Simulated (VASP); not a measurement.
# CdF2: vacancies and antisites compared, part 2 of 14

Wanted: a map of the native defects of CdF2, all in one supercell and at one level. The start is a cell from a database of measured crystal structures.

VASP 6.6.1, plane waves and PAW; the level of theory is named at each step.

So far. Step 2 (The host at zero pressure): The run ended after 3 ionic steps, 0.024 eV below its first step, once forces and stress met EDIFFG = -0.02. The relaxed cell has a = 5.316 Å (conventional setting).

## 3. The host's dielectric tensor, for the charge correction

Level of this step: LDA; plane waves and PAW (Cd, F) (VASP).

Charged cells interact with their images through the host's screening, so the correction needs its dielectric constant.

Contents of INCAR:

```
SYSTEM = CdF2
PREC = Accurate
ENCUT = 400
EDIFF = 1E-08
NELM = 120
ISMEAR = 0
SIGMA = 0.05
LREAL = .FALSE.
ALGO = Normal
GGA = CA
NBANDS = 19
LWAVE = .FALSE.
LCHARG = .FALSE.
KPAR = 8
LEPSILON = .TRUE.
IBRION = 8
NSW = 1
```

Contents of POSCAR:

```
CdF2
1.0
    0.0000000000      2.6578686476      2.6578686476
    2.6578686476      0.0000000000      2.6578686476
    2.6578686476      2.6578686476      0.0000000000
Cd F
1 2
Direct
    0.0000000000      0.0000000000      0.0000000000
    0.7500000000      0.7500000000      0.7500000000
    0.2500000000      0.2500000000      0.2500000000
```

Contents of KPOINTS:

```
Automatic mesh
0
Gamma
7 7 7
0 0 0
```

Potentials, in the order of the species: Cd and F (LDA family, release 64).

The run is started by

```sh
$ mpirun -np 8 vasp_std
```

Output:

```text
[banner, memory and clock lines left out]
running    8 mpi-ranks, on    1 nodes
 distrk:  each k-point on    1 cores,    8 groups
 distr:  one band on    1 cores,    1 groups

 POSCAR found type information on POSCAR CdF
 POSCAR found :  2 types and       3 ions
 [... a notice as in an earlier step ...]

 LDA part: xc-table for (Slater(with rela. corr.)+CA(PZ))
 , standard interpolation
 POSCAR, INCAR and KPOINTS ok, starting setup
 FFT: planning ... GRIDC
 FFT: planning ... GRID_SOFT
 FFT: planning ... GRID
 WAVECAR not read
 entering main loop
       N       E                     dE             d eps       ncg     rms          rms(c)
DAV:   1     0.163030865359E+03    0.16303E+03   -0.13539E+04   792   0.113E+03
DAV:   2    -0.771946676801E+01   -0.17075E+03   -0.16591E+03   819   0.321E+02
DAV:   3    -0.141923254411E+02   -0.64729E+01   -0.64576E+01   828   0.689E+01
DAV:   4    -0.142164248025E+02   -0.24099E-01   -0.24098E-01   817   0.438E+00
DAV:   5    -0.142165000024E+02   -0.75200E-04   -0.75200E-04   832   0.225E-01    0.105E+01
DAV:   6    -0.127967927057E+02    0.14197E+01   -0.32960E+00   976   0.346E+01    0.803E+00
DAV:   7    -0.127957078840E+02    0.10848E-02   -0.62983E-01   784   0.730E+00    0.461E+00
DAV:   8    -0.127681639857E+02    0.27544E-01   -0.12726E-01   793   0.331E+00    0.620E-01
DAV:   9    -0.127603085145E+02    0.78555E-02   -0.27313E-02   999   0.221E+00    0.786E-02
DAV:  10    -0.127605803091E+02   -0.27179E-03   -0.24660E-03   790   0.496E-01    0.634E-02
DAV:  11    -0.127605974196E+02   -0.17111E-04   -0.53370E-05   832   0.113E-01    0.284E-02
DAV:  12    -0.127605942869E+02    0.31328E-05   -0.19055E-05   799   0.403E-02    0.125E-02
DAV:  13    -0.127605943344E+02   -0.47490E-07   -0.13881E-06   823   0.161E-02    0.161E-03
DAV:  14    -0.127605943199E+02    0.14438E-07   -0.13300E-07   817   0.337E-03    0.823E-04
DAV:  15    -0.127605943103E+02    0.96443E-08   -0.17698E-08   440   0.117E-03
   1 F= -.12760594E+02 E0= -.12760594E+02  d E =-.264441E-19
 Linear response reoptimize wavefunctions to high precision
DAV:   1    -0.127605943105E+02   -0.24374E-09   -0.14706E-09   440   0.539E-04
DAV:   2    -0.127605943106E+02   -0.11005E-09   -0.20176E-10   419   0.136E-04
DAV:   3    -0.127605943106E+02    0.85493E-10   -0.16083E-11   404   0.344E-05
 Linear response G [H, r] |phi>, progress :
  Direction:   1
       N       E                     dE             d eps       ncg     rms
RMM:   1    -0.106616056000E+03   -0.10662E+03    0.60985E+01  1519   0.869E+01
RMM:   2    -0.105488531513E+03    0.11275E+01   -0.37690E+00  1195   0.171E+01
RMM:   3    -0.105491530327E+03   -0.29988E-02   -0.13634E-02  1268   0.954E-01
RMM:   4    -0.105491572772E+03   -0.42445E-04   -0.92182E-05  1336   0.759E-02
RMM:   5    -0.105491574385E+03   -0.16127E-05    0.12947E-06  1383   0.656E-03
RMM:   6    -0.105491574538E+03   -0.15320E-06    0.76012E-07  1352   0.151E-03
RMM:   7    -0.105491574500E+03    0.37465E-07    0.14290E-05   868   0.102E-03
RMM:   8    -0.105491574108E+03    0.39214E-06    0.18813E-04   732   0.103E-03
RMM:   9    -0.105491575765E+03   -0.16565E-05    0.20217E-05   739   0.978E-04
RMM:  10    -0.105491574372E+03    0.13929E-05    0.86118E-05   721   0.101E-03
 Linear response G [H, r] |phi>, progress :
  Direction:   2
       N       E                     dE             d eps       ncg     rms
RMM:   1    -0.105649171454E+03   -0.10565E+03    0.54919E+01  1502   0.853E+01
RMM:   2    -0.104037533592E+03    0.16116E+01   -0.34833E+00  1193   0.165E+01
RMM:   3    -0.104040509069E+03   -0.29755E-02   -0.12229E-02  1274   0.910E-01
RMM:   4    -0.104040541127E+03   -0.32058E-04   -0.60724E-05  1317   0.737E-02
RMM:   5    -0.104040543730E+03   -0.26031E-05    0.18616E-05  1379   0.675E-03
RMM:   6    -0.104040544723E+03   -0.99293E-06    0.10001E-05  1337   0.204E-03
RMM:   7    -0.104040544606E+03    0.11725E-06    0.22186E-04   842   0.160E-03
RMM:   8    -0.104040545073E+03   -0.46776E-06    0.91590E-06   740   0.156E-03
RMM:   9    -0.104040545335E+03   -0.26132E-06   -0.15864E-05   716   0.156E-03
RMM:  10    -0.104040545346E+03   -0.11438E-07    0.64097E-05   710   0.158E-03
 Linear response G [H, r] |phi>, progress :
  Direction:   3
       N       E                     dE             d eps       ncg     rms
RMM:   1    -0.102186989202E+03   -0.10219E+03    0.11605E+02  1504   0.883E+01
RMM:   2    -0.102216423941E+03   -0.29435E-01   -0.38906E+00  1160   0.173E+01
RMM:   3    -0.102223351113E+03   -0.69272E-02   -0.13593E-02  1281   0.921E-01
RMM:   4    -0.102223384277E+03   -0.33164E-04   -0.78811E-05  1283   0.687E-02
RMM:   5    -0.102223385479E+03   -0.12020E-05   -0.88708E-07  1358   0.790E-03
RMM:   6    -0.102223386098E+03   -0.61914E-06   -0.21220E-07  1266   0.204E-03
RMM:   7    -0.102223385641E+03    0.45731E-06   -0.49895E-06   813   0.163E-03
RMM:   8    -0.102223385418E+03    0.22267E-06   -0.25579E-04   710   0.153E-03
RMM:   9    -0.102223385829E+03   -0.41110E-06   -0.19220E-04   709   0.155E-03
RMM:  10    -0.102223385758E+03    0.70717E-07   -0.20902E-04   652   0.151E-03
 Linear response to external field (no local field effect), progress :
  Direction:   1
       N       E                     dE             d eps       ncg     rms          rms(c)
RMM:   1    -0.220033571442E+00   -0.22003E+00   -0.70399E-01  1475   0.257E+00
RMM:   2    -0.227408502399E+00   -0.73749E-02   -0.35720E-03  1169   0.411E-01
RMM:   3    -0.227418890750E+00   -0.10388E-04   -0.15108E-05  1257   0.276E-02
RMM:   4    -0.227418967278E+00   -0.76528E-07   -0.92312E-08  1262   0.202E-03
RMM:   5    -0.227418967292E+00   -0.14083E-10   -0.23491E-09  1033   0.178E-04
 change of polarisation eV/A/(eV/A) component  1 :     0.455     0.055     0.035
 dielectric tensor                  component  1 :     3.192     0.263     0.168
 Linear response to external field (no local field effect), progress :
  Direction:   2
       N       E                     dE             d eps       ncg     rms          rms(c)
RMM:   1    -0.203291278980E+00   -0.20329E+00   -0.62273E-01  1488   0.253E+00
RMM:   2    -0.209763516254E+00   -0.64722E-02   -0.31580E-03  1169   0.379E-01
RMM:   3    -0.209772100483E+00   -0.85842E-05   -0.13543E-05  1248   0.259E-02
RMM:   4    -0.209772154170E+00   -0.53688E-07   -0.74240E-08  1254   0.190E-03
RMM:   5    -0.209772154547E+00   -0.37736E-09    0.52389E-10  1043   0.164E-04
 change of polarisation eV/A/(eV/A) component  2 :     0.055     0.420    -0.047
 dielectric tensor                  component  2 :     0.263     3.022    -0.229
 Linear response to external field (no local field effect), progress :
  Direction:   3
       N       E                     dE             d eps       ncg     rms          rms(c)
RMM:   1    -0.168930484042E+00   -0.16893E+00   -0.45841E-01  1413   0.234E+00
RMM:   2    -0.174151844737E+00   -0.52214E-02   -0.30607E-03  1170   0.387E-01
RMM:   3    -0.174166143328E+00   -0.14299E-04   -0.17024E-05  1224   0.270E-02
RMM:   4    -0.174166240414E+00   -0.97085E-07   -0.10004E-07  1226   0.195E-03
RMM:   5    -0.174166240861E+00   -0.44781E-09   -0.11473E-09   961   0.177E-04
 change of polarisation eV/A/(eV/A) component  3 :     0.035    -0.047     0.348
 dielectric tensor                  component  3 :     0.168    -0.229     2.679
 Linear response to external field, progress :
  Direction:   1
       N       E                     dE             d eps       ncg     rms          rms(c)
RMM:   1    -0.197425489685E+00   -0.19743E+00   -0.59511E-01  2887   0.247E+00
RMM:   2    -0.203774277920E+00   -0.63488E-02   -0.32350E-03  2324   0.389E-01    0.691E-01
RMM:   3    -0.198308911600E+00    0.54654E-02   -0.26139E-03  2162   0.378E-01    0.384E-01
RMM:   4    -0.201402852723E+00   -0.30939E-02   -0.40516E-03  2220   0.480E-01    0.470E-02
RMM:   5    -0.202225140998E+00   -0.82229E-03   -0.10872E-04  2414   0.822E-02    0.689E-03
RMM:   6    -0.202278643970E+00   -0.53503E-04   -0.73307E-07  2431   0.654E-03    0.320E-03
RMM:   7    -0.202310905641E+00   -0.32262E-04   -0.14513E-07  2392   0.263E-03    0.347E-04
RMM:   8    -0.202311237118E+00   -0.33148E-06    0.31994E-10  2399   0.386E-04    0.152E-04
RMM:   9    -0.202310565471E+00    0.67165E-06   -0.49104E-09  1972   0.141E-04    0.224E-05
RMM:  10    -0.202310476335E+00    0.89136E-07   -0.20736E-09   939   0.376E-05    0.682E-06
 change of polarisation eV/A/(eV/A) component  1 :     0.388     0.039     0.014
 dielectric tensor                  component  1 :     2.869     0.189     0.068
 Linear response to external field, progress :
  Direction:   2
       N       E                     dE             d eps       ncg     rms          rms(c)
RMM:   1    -0.197371905500E+00   -0.19737E+00   -0.59458E-01  2900   0.248E+00
RMM:   2    -0.203774584532E+00   -0.64027E-02   -0.32834E-03  2326   0.393E-01    0.691E-01
RMM:   3    -0.198309558413E+00    0.54650E-02   -0.26124E-03  2172   0.378E-01    0.384E-01
RMM:   4    -0.201403136138E+00   -0.30936E-02   -0.40507E-03  2231   0.480E-01    0.470E-02
RMM:   5    -0.202224604921E+00   -0.82147E-03   -0.10899E-04  2425   0.823E-02    0.688E-03
RMM:   6    -0.202278542687E+00   -0.53938E-04   -0.71627E-07  2430   0.649E-03    0.321E-03
RMM:   7    -0.202310778236E+00   -0.32236E-04   -0.14311E-07  2399   0.263E-03    0.348E-04
RMM:   8    -0.202311048228E+00   -0.26999E-06    0.31302E-09  2405   0.383E-04    0.152E-04
RMM:   9    -0.202310400453E+00    0.64778E-06   -0.16968E-09  1969   0.141E-04    0.225E-05
RMM:  10    -0.202310311551E+00    0.88902E-07    0.10647E-09   932   0.369E-05    0.708E-06
 change of polarisation eV/A/(eV/A) component  2 :     0.024     0.388    -0.017
 dielectric tensor                  component  2 :     0.115     2.869    -0.081
 Linear response to external field, progress :
  Direction:   3
       N       E                     dE             d eps       ncg     rms          rms(c)
RMM:   1    -0.197457858603E+00   -0.19746E+00   -0.59544E-01  2900   0.248E+00
RMM:   2    -0.203774962707E+00   -0.63171E-02   -0.32724E-03  2326   0.393E-01    0.691E-01
RMM:   3    -0.198309631857E+00    0.54653E-02   -0.26121E-03  2172   0.378E-01    0.384E-01
RMM:   4    -0.201403210756E+00   -0.30936E-02   -0.40509E-03  2231   0.480E-01    0.470E-02
RMM:   5    -0.202224341311E+00   -0.82113E-03   -0.10896E-04  2424   0.822E-02    0.688E-03
RMM:   6    -0.202278575373E+00   -0.54234E-04   -0.69055E-07  2434   0.648E-03    0.321E-03
RMM:   7    -0.202310751786E+00   -0.32176E-04   -0.15301E-07  2400   0.264E-03    0.347E-04
RMM:   8    -0.202311044680E+00   -0.29289E-06    0.74377E-09  2390   0.366E-04    0.165E-04
RMM:   9    -0.202310425175E+00    0.61951E-06   -0.31558E-09  1982   0.147E-04    0.238E-05
RMM:  10    -0.202310314073E+00    0.11110E-06    0.14773E-09   934   0.377E-05    0.969E-06
 change of polarisation eV/A/(eV/A) component  3 :    -0.001     0.008     0.388
 dielectric tensor                  component  3 :    -0.005     0.039     2.869
 Linear response DOF=           2
 Linear response progress:
  Degree of freedom:   1/  2
       N       E                     dE             d eps       ncg     rms          rms(c)
RMM:   1    -0.437742148796E+00   -0.43774E+00   -0.23127E-01  2428   0.324E+00
RMM:   2    -0.433212559848E+00    0.45296E-02   -0.63026E-03  2341   0.567E-01    0.134E-01
RMM:   3    -0.432292766391E+00    0.91979E-03   -0.27677E-04  2468   0.106E-01    0.655E-02
RMM:   4    -0.431561786797E+00    0.73098E-03   -0.13039E-04  2497   0.770E-02    0.151E-02
RMM:   5    -0.431445047849E+00    0.11674E-03   -0.28490E-06  2261   0.133E-02    0.480E-03
RMM:   6    -0.431469662185E+00   -0.24614E-04   -0.33432E-07  2454   0.415E-03    0.553E-04
RMM:   7    -0.431474163378E+00   -0.45012E-05   -0.54976E-09  2499   0.525E-04    0.280E-04
RMM:   8    -0.431474185812E+00   -0.22434E-07   -0.10482E-09  2513   0.326E-04    0.421E-05
RMM:   9    -0.431473971899E+00    0.21391E-06    0.22283E-09  2493   0.981E-05    0.109E-05
RMM:  10    -0.431473957493E+00    0.14406E-07    0.24495E-09  2545   0.162E-05    0.437E-06
RMM:  11    -0.431473937671E+00    0.19822E-07    0.42486E-09  2413   0.127E-05    0.923E-07
RMM:  12    -0.431473943598E+00   -0.59267E-08   -0.32266E-09  1277   0.726E-06    0.386E-07
 first order change of Fermi-energy  -0.35251E-04
 force on displaced ion       1 direction 1 :  -6.098   0.000   0.000
 Born effective charge ion    1 direction 1 :   2.429   0.000   0.000
 Linear response progress:
  Degree of freedom:   2/  2
       N       E                     dE             d eps       ncg     rms          rms(c)
RMM:   1    -0.522741172940E+00   -0.52274E+00    0.68718E-01  4545   0.462E+00
RMM:   2    -0.522549122575E+00    0.19205E-03   -0.35537E-03  3617   0.541E-01    0.147E-01
RMM:   3    -0.523610861856E+00   -0.10617E-02   -0.19325E-04  3341   0.104E-01    0.835E-02
RMM:   4    -0.524999340611E+00   -0.13885E-02   -0.15414E-04  3274   0.843E-02    0.987E-03
RMM:   5    -0.525004590514E+00   -0.52499E-05   -0.33038E-06  3901   0.153E-02    0.233E-03
RMM:   6    -0.524979173791E+00    0.25417E-04   -0.87299E-08  3436   0.221E-03    0.898E-04
RMM:   7    -0.524979402122E+00   -0.22833E-06   -0.10252E-08  3939   0.705E-04    0.108E-04
RMM:   8    -0.524979894566E+00   -0.49244E-06   -0.59974E-09  3998   0.131E-04    0.487E-05
RMM:   9    -0.524979357568E+00    0.53700E-06   -0.26257E-09  3934   0.487E-05    0.636E-06
RMM:  10    -0.524979311304E+00    0.46264E-07   -0.37896E-09  4024   0.154E-05    0.438E-06
RMM:  11    -0.524979332080E+00   -0.20776E-07   -0.45682E-09  3375   0.120E-05    0.586E-07
RMM:  12    -0.524979321680E+00    0.10401E-07   -0.39362E-09  2454   0.924E-06    0.289E-07
RMM:  13    -0.524979322917E+00   -0.12374E-08    0.16767E-09  1790   0.890E-06    0.831E-08
 first order change of Fermi-energy   0.87178E-04
 force on displaced ion       2 direction 1 :  -5.223  -0.000  -0.000
 Born effective charge ion    2 direction 1 :  -1.201   0.000   0.000
 Born effective charges drift removed
 Linear response finished
```

Run time: 41 s. Hardware: 8 MPI ranks of AMD EPYC 7R43, shared host; peak memory 1.7 GiB; 5.3 min of CPU time.

(Part 2 of 14 ends here.)

[Lines on the potential files, build, host, timing and source positions are cut from VASP's logs without a mark.]

[Logs are printed without paths, hosts, clocks, repeated set-up lines and the standing remarks that a program may print on its own settings, such as how far it seeks lower states.]

[Hosts, paths, dates, database ids (printed as entryN), source tags and the programs' standing remarks are cut or masked in the printed files.]

[In band tables of VASP the shares of atoms and orbitals are scaled to a sum of 1 inside the atoms' spheres.]

[Runs that stopped without an error message from VASP are left out.]
